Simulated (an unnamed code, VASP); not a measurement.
# Two plane-wave programs on Na5H

The input INCAR:

```
  ALGO = Normal
  EDIFF = 1E-6
  EDIFFG = -0.04
  ENCUT = 600
  GGA = PE
  IBRION = 2
  ISIF = 3
  ISMEAR = 0
  LASPH = T
  LCHARG = F
  LREAL = F
  LWAVE = F
  NELM = 80
  NSW = 90
  PREC = Accurate
  SIGMA = 0.1
```

Contents of KPOINTS:

```
k-points
0
Gamma
  3 3 4
```

File POSCAR:

```
Na5H
1.0
    5.7652214800      0.0000000000      0.0000000000
   -2.8826107400      4.9928282600      0.0000000000
    0.0000000000      0.0000000000      5.1009950700
Na H
5 1
Direct
    0.0000000000      0.6075096100      0.0000000000
    0.6075096100      0.0000000000      0.0000000000
    0.3924903900      0.3924903900      0.0000000000
    0.6666666700      0.3333333300      0.5000000000
    0.3333333300      0.6666666700      0.5000000000
    0.0000000000      0.0000000000      0.5000000000
```

Input for the unnamed code:

```yaml
crystal:
  lattice:
    - [5.76522148, 0.0, 0.0]
    - [-2.88261074, 4.99282826, 0.0]
    - [0.0, 0.0, 5.10099507]
  atoms:
    - { symbol: Na, position: [0.0, 0.60750961, 0.0] }
    - { symbol: Na, position: [0.60750961, 0.0, 0.0] }
    - { symbol: Na, position: [0.39249039, 0.39249039, 0.0] }
    - { symbol: Na, position: [0.66666667, 0.33333333, 0.5] }
    - { symbol: Na, position: [0.33333333, 0.66666667, 0.5] }
    - { symbol: H, position: [0.0, 0.0, 0.5] }
basis:
  ecutwfc: 420
kpoints:
  mp_grid: { grid: [3, 3, 4] }
hamiltonian:
  xc: pbe
scf:
  occupations: { method: gaussian, width: 0.1 }
  lower_state_search: "off"
output:
  forces: true
  stress: true
  eigenvalues: true
relax:
  adjacent_minimum: "off"
  f_tol: 0.04
  max_steps: 70
  cell: { stress_tol: 0.4 }
```

Change from the starting cell: species swapped into the CaMg5 type (P-62m, No. 189).

Alike in both runs: task relaxation of cell and atoms; functional PBE; k mesh 3 × 3 × 4; occupations gaussian, width 0.1 eV; no spin polarisation.

|  | VASP | unnamed code |
| --- | --- | --- |
| version | VASP 6.6.1 | unnamed code |
| potentials or method | VASP PAW PBE potentials, release 64 (Na_pv, H) | scalar-relativistic, plane waves, PAW |
| plane-wave cutoff (eV) | 600 | 420 |
| valence electrons in the cell | 36 | 46 |

|  | VASP | unnamed code | unnamed code less VASP |
| --- | --- | --- | --- |
| gap on the k mesh at the Fermi level, each at its own relaxed structure (eV) | none | none | - |
| relaxed volume (Å³/atom) | 31.88 | 31.06 | -0.815 |
| relaxed cell length with the largest relative difference (Å) | 8.128 | 7.999 | -0.1293 |
| energy change over the relaxation (meV/atom) | -311 | -320 | -9.3 |

A gap of «none» marks a metal or a gap that the smearing closes. The two sets of potentials don't hold the same shells in valence.

Caveats: the k mesh is coarse (spacing up to 0.42 Å⁻¹), so the values aren't converged; the volume moved by over 15 % (VASP); the bands computed are all filled at some k points, so no gap is given.

Time and hardware:

|  | unnamed code | VASP |
| --- | --- | --- |
| wall time | 55 s | not given |
| run on | 1 thread | 1 core |
| processor | Intel Xeon at 2.6 GHz (Ice Lake) | Intel Xeon Platinum 8559C (Emerald Rapids) |
| launch command | `dft run input.yaml --threads 1 --pin off --max-ram 2560MiB --backend cpu --events-out ev --progress --plain --runs-dir out` | `mpirun -np 1 vasp_std > vasp.out` |

Each run was timed once on a host shared with other jobs, which can slow it. The unnamed code's time covers its whole relaxation, of 22 steps. The unnamed code was a development build.
